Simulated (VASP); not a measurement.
# B (R-3m) in VASP: further runs, part 2 of 2

VASP 6.6.1. Earlier steps stand in the parts before.

### Step 3. Single point, PBE

The input, INCAR:

```
SYSTEM = B
PREC = Accurate
ENCUT = 520
EDIFF = 1E-7
ISMEAR = 0
SIGMA = 0.1
LREAL = .False.
LASPH = .True.
NELM = 100
ALGO = Fast
ISIF = 2
LWAVE = .False.
LCHARG = .False.
GGA = PE
NBANDS = 14
```

The input, KPOINTS:

```
Automatic mesh
0
Gamma
  18 18 18
  0 0 0
```

The input, POSCAR:

```
B
1.0
    1.4259219739      0.8232564355      4.1581301579
   -1.4259219739      0.8232564355      4.1581301579
    0.0000000000     -1.6465128710      4.1581301579
B
4
Direct
    0.0663383151      0.0663383151      0.0663383151
    0.9336616849      0.9336616849      0.9336616849
    0.1981714996      0.1981714996      0.1981714996
    0.8018285004      0.8018285004      0.8018285004
```

Potentials or basis: VASP PAW PBE potentials, release 64 (B).

On the command line:

```bash
> cat potpaw_PBE.64/B/POTCAR > POTCAR
> mpirun -np 1 vasp_std > vasp.out
```

OUTCAR:

```text
SYSTEM = B
   PREC = Accurate
   ENCUT = 520
   EDIFF = 1E-7
   ISMEAR = 0
   LREAL = .False.
   LASPH = .True.
   NELM = 100
   ISIF = 2
   GGA = PE

 ion  position               nearest neighbor table
   1  0.066  0.066  0.066-   3 1.64   2 1.66   4 1.86   4 1.86   4 1.86
   2  0.934  0.934  0.934-   4 1.64   1 1.66   3 1.86   3 1.86   3 1.86
   3  0.198  0.198  0.198-   1 1.64   4 1.82   4 1.82   4 1.82   2 1.86   2 1.86   2 1.86
   4  0.802  0.802  0.802-   2 1.64   3 1.82   3 1.82   3 1.82   1 1.86   1 1.86   1 1.86

  LATTYP: Found a trigonal (rhomboedric) cell.
 ALAT       =     4.4722534638
 COS(alpha) =     0.7966853371

  Lattice vectors:

 A1 = (   1.4259219739,   0.8232564355,   4.1581301579)
 A2 = (  -1.4259219739,   0.8232564355,   4.1581301579)
 A3 = (   0.0000000000,  -1.6465128710,   4.1581301579)

Analysis of symmetry for initial positions (statically):
=====================================================================
 Subroutine PRICEL returns:
 Original cell was already a primitive cell.

 Routine SETGRP: Setting up the symmetry group for a
[... 193 lines left out ...]
     10      12.7270      0.00000
     11      12.7270      0.00000
     12      17.0114      0.00000
     13      17.0114      0.00000
     14      19.3613      0.00000
[... 377 lines left out ...]
      1      -8.6996      2.00000
      2      -2.1753      2.00000
      3      -0.8081      2.00000
      4       1.1108      2.00000
      5       3.2617      2.00000
      6       5.2803      2.00000
      7       7.8681      0.00000
      8      11.7169      0.00000
      9      14.0696      0.00000
     10      14.7459      0.00000
     11      15.5097      0.00000
     12      16.5540      0.00000
     13      18.0418      0.00000
     14      18.4456      0.00000

 [... further k-points ...]

------------------------ aborting loop because EDIFF is reached ----------------------------------------

  FORCE on cell =-STRESS in cart. coord.  units (eV):
  Direction    XX          YY          ZZ          XY          YZ          ZX
  --------------------------------------------------------------------------------------
  -------------------------------------------------------------------------------------
  Total        0.0007192      0.0007192      0.0144141      0.0000000     -0.0000000      0.0000000
  in kB        0.0393443      0.0393443      0.7885311      0.0000000     -0.0000000      0.0000000
  external PRESSURE =       0.2890732 kB  Pullay stress =       0.0000000 kB

 VOLUME and BASIS-vectors are now :
 -----------------------------------------------------------------------------
  energy-cutoff  :      520.00
  volume of cell :       29.29
      direct lattice vectors                 reciprocal lattice vectors
     1.425921974  0.823256436  4.158130158     0.350650322  0.202448058  0.080164237
    -1.425921974  0.823256436  4.158130158    -0.350650322  0.202448058  0.080164237
     0.000000000 -1.646512871  4.158130158     0.000000000 -0.404896116  0.080164237

 POSITION                                       TOTAL-FORCE (eV/Angst)
 -----------------------------------------------------------------------------------
      0.00000      0.00000      0.82753         0.000000      0.000000     -0.015123
      0.00000      0.00000     11.64686         0.000000     -0.000000      0.015123
      0.00000      0.00000      2.47207         0.000000      0.000000      0.014463
      0.00000      0.00000     10.00232         0.000000     -0.000000     -0.014463
 -----------------------------------------------------------------------------------
    total drift:                                0.000000     -0.000000      0.000000

  FREE ENERGIE OF THE ION-ELECTRON SYSTEM (eV)
  ---------------------------------------------------
  free  energy   TOTEN  =       -26.1159124559 eV

  energy  without entropy=      -26.1133265401  energy(sigma->0) =      -26.11461950
```

stdout:

```text
POSCAR found type information on POSCAR B
 POSCAR found :  1 types and       4 ions
 scaLAPACK will be used
 LDA part: xc-table for (Slater+PW92), standard interpolation
 POSCAR, INCAR and KPOINTS ok, starting setup
 FFT: planning ... GRIDC
 FFT: planning ... GRID_SOFT
 FFT: planning ... GRID
 WAVECAR not read
 entering main loop
```

It took 3.7 min on 1 thread of Intel Xeon 6975P-C (Granite Rapids), shared host; peak memory 0.33 GiB.

What came out:

```
Free energy            : -26.1159 eV
Pressure               : 0.0 GPa
Largest force          : 0.015 eV/Å
Band gap on the k mesh : none (metal or under the smearing width)
```

Forces on the atoms (eV/Å):
```
B    0.000  0.000 -0.015
B    0.000  0.000  0.015
B    0.000  0.000  0.014
B    0.000  0.000 -0.014
```

Levels at points of the mesh, in eV from the Fermi level:
```
           k point  band 4  band 5  band 6  band 7  band 8  band 9
(0.00, 0.00, 0.00)   -0.75   -0.75    3.29    3.29    6.16    6.24
(0.50, 0.00, 0.00)   -5.26   -3.59   -3.17    0.90    3.86    4.57
(0.50, 0.50, 0.00)   -6.03   -4.16   -2.71    3.73    4.34    5.78
(0.50, 0.50, 0.50)   -1.25   -1.25    0.94    6.18    6.18    6.45
```

### Step 4. Relaxation of cell and atoms, PBE

The input, INCAR:

```
SYSTEM = B
PREC = Accurate ; ENCUT = 600
EDIFF = 1E-6 ; ISMEAR = 0
SIGMA = 0.1 ; LREAL = .False.
LASPH = .True. ; NELM = 100
ALGO = Fast ; ISIF = 3
LWAVE = .False. ; LCHARG = .False.
GGA = PE ; IBRION = 2
NSW = 100 ; EDIFFG = -0.01
```

The input, KPOINTS:

```
regular mesh
0
Gamma
  18 18 18
  0 0 0
```

The input, POSCAR:

```
B
1.0
    1.4250032760      0.8227260250      4.1581244985
   -1.4250032760      0.8227260250      4.1581244985
    0.0000000000     -1.6454520500      4.1581244985
B
4
Direct
    0.0663695090      0.0663695090      0.0663695090
    0.9336304910      0.9336304910      0.9336304910
    0.1982606094      0.1982606094      0.1982606094
    0.8017393906      0.8017393906      0.8017393906
```

On the command line:

```bash
> cat potpaw_PBE.64/B/POTCAR > POTCAR
> mpirun -np 1 vasp_std > vasp.out
```

It took 5.3 min on 1 thread of Intel Xeon 6975P-C (Granite Rapids), shared host; peak memory 0.33 GiB.

It converged, with:

```
Free energy                            : -26.1197 eV
Relaxed volume                         : 7.32 Å³/atom
Relaxed cell                           : a = 4.472 Å, b = 4.472 Å, c = 4.472 Å, α = 37.19°, β = 37.19°, γ = 37.19°
Space group after relaxing (to 0.05 Å) : R-3m (No. 166)
Energy gained by relaxing              : 0.0 meV/atom
Ionic steps                            : 5
Pressure after relaxing                : 0.0 GPa
Band gap on the k mesh                 : none (metal or under the smearing width)
```

Stress tensor (GPa, compression positive):
```
0.01 0.00 0.00
0.00 0.01 0.00
0.00 0.00 0.09
```

Final structure:
```
CELL_PARAMETERS angstrom
1.42585 0.82322 4.15742
-1.42585 0.82322 4.15742
0.00000 -1.64643 4.15742
ATOMIC_POSITIONS crystal
B 0.06632 0.06632 0.06632
B 0.93368 0.93368 0.93368
B 0.19821 0.19821 0.19821
B 0.80179 0.80179 0.80179
```

Levels at points of the mesh, in eV from the Fermi level:
```
           k point  band 4  band 5  band 6  band 7  band 8  band 9
(0.00, 0.00, 0.00)   -0.74   -0.74    3.29    3.29    6.16    6.24
(0.50, 0.00, 0.00)   -5.26   -3.59   -3.17    0.90    3.86    4.57
(0.50, 0.50, 0.00)   -6.03   -4.16   -2.71    3.73    4.34    5.78
(0.50, 0.50, 0.50)   -1.25   -1.25    0.94    6.18    6.18    6.45
```

### Step 5. Single point, PBE

This run uses another cell than the first one, of 8.11 Å³/atom, 1.108 times its volume.

The input, INCAR:

```
  PREC = Accurate
  ENCUT = 520
  EDIFF = 1E-6
  ISMEAR = 0
  SIGMA = 0.1
  LREAL = False
  LASPH = True
  NELM = 100
  ALGO = Normal
  ISIF = 2
  LWAVE = False
  LCHARG = False
  GGA = PE
  NBANDS = 14
```

The input, KPOINTS:

```
regular mesh
0
Gamma
  9 9 9
```

The input, POSCAR:

```
B
1.0
    1.0110101419      0.5837069775      9.1648520561
   -1.0110101419      0.5837069775      9.1648520561
    0.0000000000     -1.1674139551      9.1648520561
B
4
Direct
    0.0500000000      0.0500000000      0.0500000000
    0.9500000000      0.9500000000      0.9500000000
    0.2830000000      0.2830000000      0.2830000000
    0.7170000000      0.7170000000      0.7170000000
```

On the command line:

```bash
> cat potpaw_PBE.64/B/POTCAR > POTCAR
> mpirun -np 1 vasp_std > vasp.out
```

Run time: 6.2 min. Hardware: 1 thread of Intel Xeon 6975P-C (Granite Rapids), shared host; peak memory 0.63 GiB.

Results (log left out):

```yaml
Free_energy: 10.3005 eV
Pressure: 351.0 GPa
Largest_force: 1.242 eV/Å
Band_gap_on_the_k_mesh: none (metal or under the smearing width)
```

Forces on the atoms (eV/Å):
```
B    0.000  0.000 -0.427
B    0.000  0.000  0.427
B    0.000  0.000 -1.242
B    0.000  0.000  1.242
```

Stress tensor (GPa, compression positive):
```
521.10   0.00   0.00
  0.00 521.10   0.00
  0.00   0.00  10.83
```

Levels at points of the mesh, in eV from the Fermi level:
| k point | band 3 | band 4 | band 5 | band 6 | band 7 | band 8 | band 9 | band 10 |
| --- | --- | --- | --- | --- | --- | --- | --- | --- |
| (0.00, 0.00, 0.00) | -9.56 | -7.07 | 3.76 | 5.85 | 5.85 | 5.89 | 5.89 | 7.16 |

Caveat: the k mesh is coarse (spacing up to 0.40 Å⁻¹), so the values aren't converged; the pressure on the cell as given is tens of GPa; forces of over 1 eV/Å show positions far from the minimum, so gaps and moduli don't describe the material at rest.

### Step 6. Overview

```csv
task,cell,k mesh,cutoff (eV),mesh quality,gap on the mesh (eV),pressure (GPa),relaxed volume (Å³/atom),largest force (eV/Å)
relaxation of cell and atoms,relaxed from: random cell without symmetry,6 × 6 × 6,600,coarse,none,0.1,7.60,0.04
single point,"R-3m, 7.32 Å³/atom",18 × 18 × 18,520,not flagged,none,0.0,-,0.02
relaxation of cell and atoms,relaxed,18 × 18 × 18,600,not flagged,none,0.0,7.32,-
single point,"R-3m, 8.11 Å³/atom",9 × 9 × 9,520,coarse,none,351.0,-,1.24
```

Alike in all rows: level PBE; potentials or basis VASP PAW PBE potentials, release 64 (B); no spin polarisation; smearing gaussian 0.1 eV.

Caveats: some runs use coarse meshes; the pressure on the cell as given is tens of GPa (some runs); forces of over 1 eV/Å show positions far from the minimum, so gaps and moduli don't describe the material at rest (some runs).

Absolute energies hang on the potentials; compare differences alone.
